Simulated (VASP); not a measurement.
BAs:

```
B As
1.0
     2.93437    0.00000    0.00000
     0.00000    2.93437    0.00000
     0.00000    0.00000    2.93437
B As
1 1
Direct
  0.50000 0.50000 0.50000
  0.00000 0.00000 0.00000
```

The cell was built by a generator and needn't be a form met in nature.

- Program: VASP 6.6.1
- Task: single point
- Functional: PBE
- Potentials or basis: VASP PAW PBE potentials, release 64 (B, As)
- Cutoff: 520 eV
- k mesh: 9 × 9 × 9
- Occupations: fermi-dirac, width 0.05 eV
- Spin: no spin polarisation

On this cell: pressure 0.5 GPa; largest force zero by symmetry; band gap on the k mesh none (metal or under the smearing width).

The same run follows on a disturbed copy (atoms moved at random, drawn with an rms of 0.05 Å):

```
B As
1.0
     2.93437    0.00000    0.00000
     0.00000    2.93437    0.00000
     0.00000    0.00000    2.93437
B As
1 1
Direct
  0.50429 0.51136 0.49562
  0.00950 0.00368 0.02012
```

Q: What changes?

A: The energy (extrapolated to zero smearing) moves by -1.0 meV/atom; pressure 0.7 GPa; largest force 0.055 eV/Å; band gap on the k mesh none (metal or under the smearing width).

Forces on the atoms (eV/Å):
```
B   -0.010  0.015 -0.052
As   0.010 -0.015  0.052
```

Stress tensor (GPa, compression positive):
```
 0.87 -0.01  0.03
-0.01  0.84 -0.04
 0.03 -0.04  0.32
```

The energy falls, though the first cell shows no forces: that form is unstable against this distortion, unless noise or another electronic state is at work.

Of two timed runs behind this (PBE single point; inputs of 2 atoms), the shorter took 8.2 s of wall time and the longer 40 s, on one MPI rank of Intel Xeon Platinum 8488C (Sapphire Rapids). Launch command: `mpirun -np 1 vasp_std > vasp.out`. The hosts were shared, so the times are rough.
